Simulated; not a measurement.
# LaN (rocksalt): gap against strain (uniaxial along x, other directions held)

LaN built on the rocksalt prototype, relaxed with r2SCAN in a PAW code, then strained (uniaxial along x, other directions held; changes of length per length, axes as in the cell below) with the atoms relaxed again within the symmetry that is left. It is cubic, Fm-3m (No. 225); conventional cell a = 5.306 Å, 18.67 Å³ an atom. La has 6 N at 2.65 Å; N has 6 La at 2.65 Å. Calculated for a static, non-magnetic cell.

```xyz
2
Lattice="0.0000 2.6528 2.6528 2.6528 0.0000 2.6528 2.6528 2.6528 0.0000" Properties=species:S:1:pos:R:3 pbc="T T T"
La    0.0000    0.0000    0.0000
N     2.6528    2.6528    2.6528
```

Gaps are the least over each mesh (HSE06 6×6×6 when unstrained) and the special points, which keep their unstrained names.

```
strain (%)  gap, HSE06 (eV)  edges, HSE06
       0.0            0.787             X
     +3.35            0.797             X
     +3.69            0.796             X
```

Question: Estimate the row for a strain of +5.0 %.

Answer:
```
strain (%)  gap, HSE06 (eV)  edges, HSE06
      +5.0            0.795             X
```

The runs are scalar-relativistic, without spin-orbit coupling.

The meshes of the hybrids are coarse, so their gaps aren't converged to the digits shown.

Run times: 4 timed runs behind this (HSE06 single point; inputs of 2 atoms) needed 36 to 66 s of wall time each, on 2 to 4 threads (processor not recorded). The program was a development build.
